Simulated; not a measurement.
**Relaxing an invented In₃GaSb₂N₂ structure**

Level of theory: DFT PBE, scalar-relativistic, plane waves, PAW. Cutoff 420 eV, Gaussian smearing, Γ-centred meshes. Cell and atoms relax first on a coarse mesh, the cell is then made exact in the group found at 0.06 to 0.08 Å, and last on a converged mesh; the steps can't lower the symmetry of their start. No spin polarisation.

This trial cell of In₃GaSb₂N₂ was written down by chemical analogy (Cmm2, No. 35). Its size is a guess.

```cif
data_structure
_symmetry_space_group_name_H-M 'Cmm2'
_symmetry_Int_Tables_number 35
_cell_length_a 7.7900
_cell_length_b 7.7900
_cell_length_c 5.5100
_cell_angle_alpha 90.000
_cell_angle_beta 90.000
_cell_angle_gamma 90.000
_cell_volume 334.37
loop_
_atom_site_label
_atom_site_type_symbol
_atom_site_symmetry_multiplicity
_atom_site_Wyckoff_symbol
_atom_site_fract_x
_atom_site_fract_y
_atom_site_fract_z
_atom_site_occupancy
In1 In 4 c 0.75000 0.25000 0.50000 1
In2 In 2 b 0.00000 0.50000 0.00000 1
Ga1 Ga 2 a 0.00000 0.00000 0.00000 1
Sb1 Sb 4 e 0.00000 0.25000 0.25000 1
N1 N 4 d 0.25000 0.50000 0.75000 1
```

Energies over the elements count from the elements' standard structures at the same level (N₂ as a molecule), with no fitted energy shifts.

Task: What does it relax into?

Result: The symmetry stays Cmm2 (No. 35). The volume per atom grows by 11.2 %, from 20.9 to 23.2 Å³. The shortest distance goes from 2.39 Å (Ga–N, Ga–Sb and In–N) to 1.95 Å (Ga–N). The end is written in a standard setting, so origin, axes and order of atoms can differ from the start's. Conventional cell: a = 6.758 Å, b = 8.676 Å, c = 6.341 Å. In on a site of symmetry 2 is surrounded by 2 N at 2.32 Å and 2 Sb at 3.08 Å; In on a site of symmetry mm2 is surrounded by 2 N at 2.20 Å and 2 Sb at 2.82 Å; around Ga lie 2 N at 1.95 Å and 2 Sb at 2.76 Å; Sb is surrounded by 1 Ga at 2.76 Å, 1 In at 2.82 Å, 2 In at 3.08 Å and 2 Sb at 3.39 Å; around N lie 1 Ga at 1.95 Å and 3 In at 2.20–2.32 Å.

```cif
data_structure
_symmetry_space_group_name_H-M 'Cmm2'
_symmetry_Int_Tables_number 35
_cell_length_a 6.7577
_cell_length_b 8.6760
_cell_length_c 6.3407
_cell_angle_alpha 90.000
_cell_angle_beta 90.000
_cell_angle_gamma 90.000
_cell_volume 371.75
loop_
_atom_site_label
_atom_site_type_symbol
_atom_site_symmetry_multiplicity
_atom_site_Wyckoff_symbol
_atom_site_fract_x
_atom_site_fract_y
_atom_site_fract_z
_atom_site_occupancy
In1 In 4 c 0.25000 0.25000 0.38522 1
In2 In 2 b 0.50000 0.00000 0.04754 1
Ga1 Ga 2 a 0.00000 0.00000 0.08594 1
Sb1 Sb 4 e 0.50000 0.26643 0.79150 1
N1 N 4 d 0.76025 0.00000 0.25654 1
```

Task: Give its energy and gap.

Result: The formation energy is +0.22 eV/atom and the gap on the 6×6×6 mesh of the 8-atom cell is 0 eV (a metal).

The separate elements lie lower, so it is unstable against them.

The last run used Gaussian smearing of 0.10 eV. These runs have no spin–orbit coupling, which can matter for Sb. The zero gap may come from the functional, which often closes small gaps. A structure relaxed within its symmetry needn't be a true minimum. Another cell of the same search, in P3m1, lies 169 meV/atom lower, so this cell isn't the stable form at this level.

Time and hardware: 4 of the runs behind this (PBE cell relaxation; inputs of 8 atoms) took 37 s to 11 min of wall time each, on one thread of Intel Xeon 6975P-C (Granite Rapids). Launch command: `dft run input.yaml --threads 1 --pin off --max-ram 2560MiB --backend cpu --events-out ev --progress --plain --runs-dir out`. The hosts were shared, so the times are rough. The program was a development build.
